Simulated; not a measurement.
**linear Ir chain: how converged is the conductance?**

How cheap may the settings be?

Calculated with an electronic-structure code; DFT PBE, plane waves, PAW; relaxation of a chain's period, in the first sound run; inputs show where later runs differ.

### 1. Starting point

The cell holds 1 atom: 1 Ir. Its edges and angles: a = 7.500 Å, b = 7.500 Å, c = 2.623 Å, α = 90.0°, β = 90.0°, γ = 90.0°. Vacuum lies along a and b. The structure's axis is c.

### 2. Relaxation of atoms and period

Band widths follow the bond lengths, so the chain is relaxed first. The atoms and the third cell vector are free; the box across stays fixed as vacuum. Moments are seeded so that a magnetic state can form if it lies lower. A Fermi-Dirac smearing is set since the result may be a metal. The pressure printed is a third of the stress's trace over the whole box, vacuum included; only the stress along the axis is relaxed.

File input.yaml:

```yaml
crystal:
  lattice:
    - [7.5, 0.0, 0.0]
    - [0.0, 7.5, 0.0]
    - [0.0, 0.0, 2.6226]
  atoms:
    - { symbol: Ir, position: [0.5, 0.5, 0.0], spin: 1.0 }
magnetization:
  spin_polarized: true
kpoints:
  mp_grid: { grid: [1, 1, 31] }
scf:
  occupations: { method: fermi_dirac, width: 0.05 }
hamiltonian:
  xc: pbe
relax:
  cell: { fix: [a, b, alpha, beta, gamma] }
  max_steps: 60
```

On the command line:

```bash
> dft run input.yaml --threads 4 --pin off --max-ram 8192MiB --backend cpu --events-out ev --progress --plain --runs-dir out
```

Numbers of over 12 decimals in the logs are rounded to 6 here.

The log of the run:

```text
Engine: dft, aarch64-unknown-linux-gnu
Pseudopotentials: kind: paw
Pseudopotential: Ir, paw, valence charge 17, recommended cutoff 420 eV (normal), Ir.paw
Functional definition: PBE
  parameter kappa = 0.804
  parameter beta = 0.066725
  exchange = pbe_x(kappa = kappa, mu = beta*pi^2/3)
  correlation = pbe_c(beta = beta)
Crystal: 1 atoms, lattice volume = 147.521 Å³
Basis set: ecut = 420 eV, 2913 PW (Γ), exchange–correlation on 108×108×36 points (8 copies of the dense FFT grid, shifted against one another)
Bands: 13, of which v1, the nominal top of the filled ones, is band 9 counted from 1 (8 counted from 0)
Symmetry: 16 space group operations
Space group: P4/mmm (ITA 123), of the structure as read, at distance tolerance 5.3e-5 Å
Magnetic group: BNS 123.339 (UNI 999), of the structure as read, at distance tolerance 5.3e-5 Å
k-points: 16 of 31
Non-local potential: Ir, projectors of the file, l = 0: 3, l = 1: 2, l = 2: 2, l = 3: 1
PAW form: soft (Blöchl's): semilocal exchange-correlation on the pseudo side does not see the compensation charge
PAW one-centre angular grid: Ir, 590 points (default); XC on 64 Gauss nodes
Initial density: superposition of atomic densities (neutral atoms: chi_scale 0, normalization atom)
Starting moments: Σ|m| = 1 μB on 1 of 1 site
Initial wavefunctions: pseudopotential atomic-orbital guess
Functional: x = pbe(κ = 0.804, μ = 0.219515), c = pbe(β = 0.066725)
iter 1 solved again at ethr=6.15e-4 eV; its pass at ethr=3.10e-3 eV (dr2=1.05e-1 eV) is discarded
SCF iter   1: F=—  HF=-11930.440814 eV  |F-HF|=—  |Δ(HF+E_count)|=         —  Δρ=1.15e-2 (↑1.15e-2 ↓5.69e-3)  dr2=1.06e-1  dr2_m=7.71e-2  M=1.177 μB ∫|m|=1.178 μB  β_m=0.30  ethr=6.15e-4  ⟨swp⟩=1.0  Hψ=2943  notcnv=0
Mixer restart at iter 1: flushing history
preconditioner: auto → LDOS  [metal: Δε(μ)=0.055 eV  Ē_g=5.751 eV  σ=0.050 eV  W_gap=0.27  n_scr=20 (ndim 8)  ℏωp=9.2 eV  f_vac=0.678  D(μ)=3.57/eV (n_scr^D=20)]
spin=Collinear: LDOS preconditioning applied to the charge; magnetization (m = ρ↑ − ρ↓) channel mixes plain (no charge-response kernel on spin).
SCF iter   2: F=—  HF=-11930.638193 eV  |F-HF|=—  |Δ(HF+E_count)|=         —  Δρ=9.53e-3 (↑9.53e-3 ↓7.06e-3)  dr2=3.81e-2  dr2_m=8.22e-2  M=1.491 μB ∫|m|=1.492 μB  β_m=0.30  ethr=6.15e-4  ⟨swp⟩=2.2  Hψ=569  notcnv=0
Mixer restart at iter 2: flushing history
SCF iter   3: F=—  HF=-11930.709391 eV  |F-HF|=—  |Δ(HF+E_count)|=   7.12e-2  Δρ=6.80e-3 (↑6.80e-3 ↓5.52e-3)  dr2=1.62e-2  dr2_m=4.60e-2  M=1.531 μB ∫|m|=1.532 μB  β_m=0.65  ethr=2.24e-4  ⟨swp⟩=2.5  Hψ=640  notcnv=0
SCF iter   4: F=—  HF=-11930.789021 eV  |F-HF|=—  |Δ(HF+E_count)|=   7.96e-2  Δρ=8.10e-4 (↑8.02e-4 ↓8.10e-4)  dr2=8.45e-4  dr2_m=3.66e-4  M=1.599 μB ∫|m|=1.601 μB  β_m=0.71  ethr=9.51e-5  ⟨swp⟩=2.7  Hψ=870  notcnv=0
SCF iter   5: F=—  HF=-11930.790145 eV  |F-HF|=—  |Δ(HF+E_count)|=   1.12e-3  Δρ=3.13e-4 (↑2.55e-4 ↓3.13e-4)  dr2=2.02e-4  dr2_m=4.57e-5  M=1.602 μB ∫|m|=1.604 μB  β_m=0.82  ethr=4.97e-6  ⟨swp⟩=2.2  Hψ=840  notcnv=0
SCF iter   6: F=—  HF=-11930.790315 eV  |F-HF|=—  |Δ(HF+E_count)|=   1.71e-4  Δρ=6.15e-5 (↑6.15e-5 ↓4.67e-5)  dr2=5.59e-6  dr2_m=1.80e-6  M=1.601 μB ∫|m|=1.603 μB  β_m=0.81  ethr=1.19e-6  ⟨swp⟩=2.0  Hψ=665  notcnv=0
SCF iter   7: F=—  HF=-11930.790319 eV  |F-HF|=—  |Δ(HF+E_count)|=   3.26e-6  Δρ=3.18e-5 (↑1.83e-5 ↓3.18e-5)  dr2=1.65e-6  dr2_m=3.71e-7  M=1.602 μB ∫|m|=1.604 μB  β_m=0.89  ethr=3.29e-8  ⟨swp⟩=2.2  Hψ=645  notcnv=0
SCF iter   8: F=—  HF=-11930.790321 eV  |F-HF|=—  |Δ(HF+E_count)|=   2.03e-6  Δρ=6.66e-6 (↑6.66e-6 ↓6.48e-6)  dr2=5.21e-8  dr2_m=3.92e-8  M=1.602 μB ∫|m|=1.604 μB  β_m=0.87  ethr=9.72e-9  ⟨swp⟩=2.5  Hψ=746  notcnv=0
SCF iter   9: F=—  HF=-11930.790321 eV  |F-HF|=—  |Δ(HF+E_count)|=   1.42e-7  Δρ=4.58e-6 (↑2.83e-6 ↓4.58e-6)  dr2=2.74e-8  dr2_m=1.20e-8  M=1.602 μB ∫|m|=1.604 μB  β_m=0.94  ethr=3.06e-10  ⟨swp⟩=2.3  Hψ=611  notcnv=0
SCF iter  10: F=-11930.790321 eV  HF=-11930.790321 eV  |F-HF|=2.26e-10  |Δ(HF+E_count)|=   1.74e-8  Δρ=1.59e-6 (↑4.83e-7 ↓1.59e-6)  dr2=1.67e-9  dr2_m=1.06e-9  M=1.602 μB ∫|m|=1.604 μB  ethr=1.61e-10  ⟨swp⟩=2.0  Hψ=1367  notcnv=0
SCF 1 converged in 10 iterations: F = -11930.790321 eV  dr2 = 1.67e-9
  greatest PAW one-centre occupation: 1.001 electrons in one spin orbital (limit 2), on the Ir atom at site 0 (counted from 0), in its partial waves of l = 1
relax step   1: F+E_penalty+E_count = -11930.79032094 eV  Δ(F+E_penalty+E_count) = +0.000e0 eV  max|allowed force component| = 0.000e0 eV/Å  Δτ_max = 0.0000 Å  P = -2.872 GPa  Ω = 147.521 Å³  fix = [a, b, alpha, beta, gamma]  reactions: a -0.122, b -0.122 GPa  (10 SCF iters, dr2 threshold 1.00e-7 eV, accepted)
Crystal: 1 atoms, lattice volume = 140.330 Å³
Basis set: ecut = 420 eV, 2745 PW (Γ), exchange–correlation on 108×108×36 points (8 copies of the dense FFT grid, shifted against one another)
Initial density: handed on by an earlier stage of this run
Starting moments: Σ|m| = 1 μB on 1 of 1 site; this step starts from the density that it was given
Initial wavefunctions: those handed on with the density
iter 1 solved again at ethr=2.00e-5 eV; its pass at ethr=3.10e-3 eV (dr2=3.40e-3 eV) is discarded
SCF iter   1: F=—  HF=-11931.154230 eV  |F-HF|=—  |Δ(HF+E_count)|=         —  Δρ=4.88e-3 (↑4.88e-3 ↓3.80e-3)  dr2=3.35e-3  dr2_m=2.23e-2  M=1.307 μB ∫|m|=1.310 μB  β_m=0.30  ethr=2.00e-5  ⟨swp⟩=1.5  Hψ=3061  notcnv=0
preconditioner: auto → LDOS  [metal: Δε(μ)=0.053 eV  Ē_g=6.276 eV  σ=0.050 eV  W_gap=0.26  n_scr=20 (ndim 8)  ℏωp=9.4 eV  f_vac=0.691  D(μ)=2.76/eV (n_scr^D=20)]
spin=Collinear: LDOS preconditioning applied to the charge; magnetization (m = ρ↑ − ρ↓) channel mixes plain (no charge-response kernel on spin).
SCF iter   2: F=—  HF=-11931.152898 eV  |F-HF|=—  |Δ(HF+E_count)|=   1.33e-3  Δρ=3.63e-3 (↑3.63e-3 ↓3.07e-3)  dr2=1.39e-3  dr2_m=1.35e-2  M=1.281 μB ∫|m|=1.285 μB  β_m=0.65  ethr=1.97e-5  ⟨swp⟩=1.9  Hψ=445  notcnv=0
SCF iter   3: F=—  HF=-11931.153754 eV  |F-HF|=—  |Δ(HF+E_count)|=   8.56e-4  Δρ=9.24e-4 (↑9.24e-4 ↓6.36e-4)  dr2=1.32e-4  dr2_m=7.14e-4  M=1.177 μB ∫|m|=1.182 μB  β_m=0.80  ethr=8.19e-6  ⟨swp⟩=2.0  Hψ=810  notcnv=0
SCF iter   4: F=—  HF=-11931.154513 eV  |F-HF|=—  |Δ(HF+E_count)|=   7.59e-4  Δρ=5.34e-4 (↑5.34e-4 ↓4.58e-4)  dr2=6.23e-5  dr2_m=2.68e-4  M=1.136 μB ∫|m|=1.141 μB  β_m=0.90  ethr=7.74e-7  ⟨swp⟩=2.0  Hψ=756  notcnv=0
SCF iter   5: F=—  HF=-11931.155302 eV  |F-HF|=—  |Δ(HF+E_count)|=   7.89e-4  Δρ=6.53e-5 (↑6.53e-5 ↓4.99e-5)  dr2=6.46e-6  dr2_m=2.83e-6  M=1.067 μB ∫|m|=1.071 μB  β_m=0.87  ethr=3.66e-7  ⟨swp⟩=2.9  Hψ=877  notcnv=0
[...]
SCF iter   6: F=—  HF=-11931.440609 eV  |F-HF|=—  |Δ(HF+E_count)|=   5.69e-6  Δρ=1.71e-5 (↑1.66e-5 ↓1.71e-5)  dr2=3.00e-7  dr2_m=2.36e-7  M=0.737 μB ∫|m|=0.739 μB  β_m=0.88  ethr=8.64e-9  ⟨swp⟩=2.0  Hψ=693  notcnv=0
SCF iter   7: F=—  HF=-11931.440609 eV  |F-HF|=—  |Δ(HF+E_count)|=   8.27e-7  Δρ=3.18e-6 (↑2.05e-6 ↓3.18e-6)  dr2=1.87e-8  dr2_m=1.98e-9  M=0.736 μB ∫|m|=0.738 μB  β_m=0.81  ethr=1.77e-9  ⟨swp⟩=2.0  Hψ=721  notcnv=0
iter 8 did not close the SCF: its close was put off for a magnetic moment that had not settled (scf_convergence_deferred on its scf_iter line)
SCF iter   8: F=-11931.440609 eV  HF=-11931.440609 eV  |F-HF|=4.49e-10  |Δ(HF+E_count)|=   7.05e-9  Δρ=1.44e-6 (↑1.02e-6 ↓1.44e-6)  dr2=9.77e-10  dr2_m=1.43e-9  M=0.736 μB ∫|m|=0.738 μB  β_m=0.86  ethr=1.10e-10  ⟨swp⟩=1.9  Hψ=1376  notcnv=0
SCF iter   9: F=-11931.440609 eV  HF=-11931.440609 eV  |F-HF|=3.82e-11  |Δ(HF+E_count)|=   1.07e-9  Δρ=2.78e-7 (↑1.89e-7 ↓2.78e-7)  dr2=5.31e-11  dr2_m=5.34e-11  M=0.736 μB ∫|m|=0.738 μB  ethr=5.74e-12  ⟨swp⟩=1.0  Hψ=1239  notcnv=0
SCF 3 converged in 9 iterations: F = -11931.440609 eV  dr2 = 5.31e-11
  greatest PAW one-centre occupation: 1.000 electrons in one spin orbital (limit 2), on the Ir atom at site 0 (counted from 0), in its partial waves of l = 0
relax step   3: F+E_penalty+E_count = -11931.44060942 eV  Δ(F+E_penalty+E_count) = -2.853e-1 eV  max|allowed force component| = 0.000e0 eV/Å  Δτ_max = 0.0000 Å  P = -1.541 GPa  Ω = 133.138 Å³  energy of the carried Pulay correction = +8.083e-4 eV  fix = [a, b, alpha, beta, gamma]  reactions: a -0.125, b -0.125 GPa  (9 SCF iters, dr2 threshold 1.00e-7 eV, accepted)
[...]
relax step   4: F+E_penalty+E_count = -11931.48858158 eV  Δ(F+E_penalty+E_count) = -4.797e-2 eV  max|allowed force component| = 0.000e0 eV/Å  Δτ_max = 0.0000 Å  P = +0.928 GPa  Ω = 126.069 Å³  energy of the carried Pulay correction = +1.224e-3 eV  fix = [a, b, alpha, beta, gamma]  reactions: a -0.124, b -0.124 GPa  (7 SCF iters, dr2 threshold 1.00e-7 eV, accepted)
[...]
relax step   5: F+E_penalty+E_count = -11931.51010640 eV  Δ(F+E_penalty+E_count) = -2.152e-2 eV  max|allowed force component| = 0.000e0 eV/Å  Δτ_max = 0.0000 Å  P = -0.076 GPa  Ω = 128.419 Å³  energy of the carried Pulay correction = +1.084e-3 eV  fix = [a, b, alpha, beta, gamma]  reactions: a -0.125, b -0.125 GPa  (7 SCF iters, dr2 threshold 1.00e-7 eV, accepted)
Basis set: ecut = 420 eV, 2511 PW (Γ), exchange–correlation on 108×108×32 points (8 copies of the dense FFT grid, shifted against one another)
Initial wavefunctions: pseudopotential atomic-orbital guess (no wavefunctions were taken with the density)
iter 1 solved again at ethr=1.92e-7 eV; its pass at ethr=3.10e-3 eV (dr2=3.26e-5 eV) is discarded
SCF iter   1: F=—  HF=-11931.508399 eV  |F-HF|=—  |Δ(HF+E_count)|=         —  Δρ=1.22e-4 (↑1.22e-4 ↓1.22e-4)  dr2=1.28e-5  dr2_m=1.25e-7  M=0.643 μB ∫|m|=0.644 μB  β_m=0.65  ethr=1.92e-7  ⟨swp⟩=3.6  Hψ=3577  notcnv=0
preconditioner: auto → LDOS  [metal: Δε(μ)=0.077 eV  Ē_g=7.108 eV  σ=0.050 eV  W_gap=0.33  n_scr=8 (ndim 8)  ℏωp=9.8 eV  f_vac=0.698  D(μ)=2.15/eV (n_scr^D=12)]
spin=Collinear: LDOS preconditioning applied to the charge; magnetization (m = ρ↑ − ρ↓) channel mixes plain (no charge-response kernel on spin).
SCF iter   2: F=—  HF=-11931.508403 eV  |F-HF|=—  |Δ(HF+E_count)|=   4.47e-6  Δρ=4.15e-5 (↑4.15e-5 ↓3.98e-5)  dr2=1.01e-6  dr2_m=2.23e-7  M=0.643 μB ∫|m|=0.645 μB  β_m=0.57  ethr=7.52e-8  ⟨swp⟩=2.0  Hψ=678  notcnv=0
SCF iter   3: F=—  HF=-11931.508404 eV  |F-HF|=—  |Δ(HF+E_count)|=   1.21e-6  Δρ=1.47e-5 (↑1.40e-5 ↓1.47e-5)  dr2=1.08e-7  dr2_m=1.23e-7  M=0.644 μB ∫|m|=0.645 μB  β_m=0.78  ethr=5.96e-9  ⟨swp⟩=2.1  Hψ=521  notcnv=0
SCF iter   4: F=—  HF=-11931.508405 eV  |F-HF|=—  |Δ(HF+E_count)|=   1.84e-7  Δρ=4.50e-6 (↑3.27e-6 ↓4.50e-6)  dr2=5.71e-9  dr2_m=1.49e-8  M=0.644 μB ∫|m|=0.645 μB  β_m=0.89  ethr=6.34e-10  ⟨swp⟩=2.4  Hψ=648  notcnv=0
SCF iter   5: F=—  HF=-11931.508405 eV  |F-HF|=—  |Δ(HF+E_count)|=   7.82e-9  Δρ=8.40e-7 (↑8.28e-7 ↓8.40e-7)  dr2=5.34e-10  dr2_m=6.01e-10  M=0.644 μB ∫|m|=0.645 μB  β_m=0.95  ethr=3.36e-11  ⟨swp⟩=2.1  Hψ=677  notcnv=0
SCF iter   6: F=—  HF=-11931.508405 eV  |F-HF|=—  |Δ(HF+E_count)|=   3.08e-8  Δρ=2.03e-7 (↑2.03e-7 ↓1.70e-7)  dr2=8.02e-11  dr2_m=1.03e-11  M=0.644 μB ∫|m|=0.645 μB  β_m=0.91  ethr=3.14e-12  ⟨swp⟩=2.4  Hψ=693  notcnv=0
SCF iter   7: F=—  HF=-11931.508405 eV  |F-HF|=—  |Δ(HF+E_count)|=  3.64e-12  Δρ=3.95e-8 (↑3.95e-8 ↓2.83e-8)  dr2=1.64e-12  dr2_m=9.51e-13  M=0.644 μB ∫|m|=0.645 μB  β_m=0.89  ethr=1.00e-12  ⟨swp⟩=2.2  Hψ=624  notcnv=0
SCF iter   8: F=-11931.508405 eV  HF=-11931.508405 eV  |F-HF|=7.28e-12  |Δ(HF+E_count)|=  9.09e-12  Δρ=6.36e-9 (↑6.36e-9 ↓4.60e-9)  dr2=7.12e-14  dr2_m=1.81e-14  M=0.644 μB ∫|m|=0.645 μB  ethr=1.00e-12  ⟨swp⟩=3.7  Hψ=1515  notcnv=0
SCF 6 converged in 8 iterations: F = -11931.508405 eV  dr2 = 7.12e-14
relax step   6: F+E_penalty+E_count = -11931.50840461 eV  Δ(F+E_penalty+E_count) = +1.702e-3 eV  max|allowed force component| = 0.000e0 eV/Å  Δτ_max = 0.0000 Å  P = -0.076 GPa  Ω = 128.419 Å³  fix = [a, b, alpha, beta, gamma]  reactions: a -0.123, b -0.123 GPa  stress off target by 1.83e-2 GPa on what of the cell is left free  SCF on the basis re-selected at this cell (its energy is not comparable with the rows above)  (8 SCF iters)
basis re-selected at this cell: Δ(F+E_penalty+E_count) = +1.702e-3 eV, ΔP = +0.001 GPa vs the last step (what re-selecting the basis moved, of the pressure what is left beyond the Pulay correction that the steps carried, after the strain that the cell walked since its last selection, with what the two solves' SCF thresholds leave and, on support functions, any second-order correction that the steps lacked; it is no measure of the basis error at this ecutwfc). The dense FFT grid was sized anew with the basis: this SCF ran on 54×54×16 points, the steps before it on 54×54×18, so part of this shift can come from that change (see relax.cell in the input reference). [rest of the remark cut]
SCF converged after 8 iterations
Magnetization: 0.6438 μB (8.8219 up, 8.1781 down)
Absolute magnetization: 0.6454 μB (∫|ρ↑−ρ↓|, with the PAW one-centre terms)
Spin contamination: 0.0010 ħ² per cell (⟨S²⟩ above its minimum at these occupations)
Per-site moments (μB) at R_I (Å): [(0.457000, 0.941738)]
Free energy (F): -11931.508405 eV
Harris-Foulkes:  -11931.508405 eV  (|F-HF|=7.28e-12)
Internal energy: -11931.490863 eV  (E = F + TS)
E sigma→0 (E₀):  -11931.499634 eV
Entropy (-TS):   -0.017542 eV (-17.542 meV/atom)
Fermi energy:    -2.343390 eV
--- Per-component energies (eV) ---
  E_band       = -532.520452
  E_kinetic    = 619.438540
  E_local      = -4713.706505  (includes V_loc(G=0)·N_el)
  E_nonlocal   = 76.732668
  E_hartree    = 2006.269967
  E_xc         = -263.580212
  E_vxc        = -293.911262  (∫ρ·V_xc dr)
  E_paw        = -9224.542459  (= ΣΔE_a)
  E_vpaw       = -233.613875  (= ΣTr[D̂ρ^β])
  E_aug_tail   = 0.000067  (compensation charges beyond the density's cutoff)
  E_ewald      = -432.102929
  E_smearing   = -0.017542  (= −TS)
  E_closure    = -0.000000  (closes the sum)
  Σ components = -11931.508405   (vs F -11931.508405, Δ=0.00e0)
--- Forces (eV/Å), atoms counted from 1 ---
  atom   1  Ir     0.00000000     0.00000000     0.00000000
  max |Σ_I F_I| component: 2.52e-29 eV/Å
--- Stress (GPa, compression-positive) ---
       -0.122554       0.000000       0.000000
        0.000000      -0.122554       0.000000
        0.000000       0.000000       0.018329
  P = ⅓ Tr σ = -0.0756 GPa (-0.756 kbar)
--- Relaxed structure (5 steps of the walk, 5 accepted, 1 SCFs on fresh bases) ---
  F+E_penalty+E_count = -11931.50840461 eV   max|allowed force component| = 0.000e0 eV/Å   (the final SCF, on the basis selected at the relaxed cell)
  cell:  # Å, volume = 128.4188 Å³
    - [7.5, 0.0, 0.0]
    - [0.0, 7.5, 0.0]
    - [0.0, 0.0, 2.283000]
  atoms:
    - { symbol: Ir, position: [0.5, 0.5, 0.0] }
```

Run time: 13 s. Hardware: 4 threads of Arm Neoverse N1, shared host; peak memory 0.41 GiB; 47 s of CPU time.

Relaxation path:

```tsv
step	energy less that of the first step (eV)	largest force component (eV/Å)	pressure (GPa)	volume (Å³)
1	0.0000	0.0000	-2.87	147.52
2	-0.3650	0.0000	-2.65	140.33
3	-0.6503	0.0000	-1.54	133.14
4	-0.6983	0.0000	0.93	126.07
5	-0.7198	0.0000	-0.08	128.42
6*	-0.7181	0.0000	-0.08	128.42
```

Relaxation steps marked * repeat the geometry before them on a plane-wave basis chosen anew for their cell, so energy and pressure can jump there.

```tsv
cell as run	before	after	change
c (Å)	2.623	2.283	-12.9 %
```

The relaxed structure:

```cif
data_structure
_symmetry_space_group_name_H-M 'P 1'
_symmetry_Int_Tables_number 1
_cell_length_a 7.5000
_cell_length_b 7.5000
_cell_length_c 2.2830
_cell_angle_alpha 90.000
_cell_angle_beta 90.000
_cell_angle_gamma 90.000
_cell_volume 128.42
loop_
_atom_site_label
_atom_site_type_symbol
_atom_site_fract_x
_atom_site_fract_y
_atom_site_fract_z
_atom_site_occupancy
Ir1 Ir 0.50000 0.50000 0.00000 1
```

This step gave:

| Item | Value |
| --- | --- |
| energy at zero smearing | -11931.4996 eV |
| total moment | 0.6438 μB |
| absolute moment | 0.6454 μB |
| cell length along the wire | 2.283 Å |

Site moment by atom:

```tsv
atom	site moment (μB)
Ir1	0.457
```

The cell's length comes to 2.283 Å with an absolute moment of 0.65 μB a cell. That is -13 % against the start, more than a small adjustment.

The cell shrank by 12.9 % in its periodic edges.

(Part 1 of 4 ends here.)

[Logs are printed without paths, hosts, clocks, repeated set-up lines and the standing remarks that a program may print on its own settings, such as how far it seeks lower states.]

[Hosts, paths, dates, database ids (printed as entryN), source tags and the programs' standing remarks are cut or masked in the printed files.]
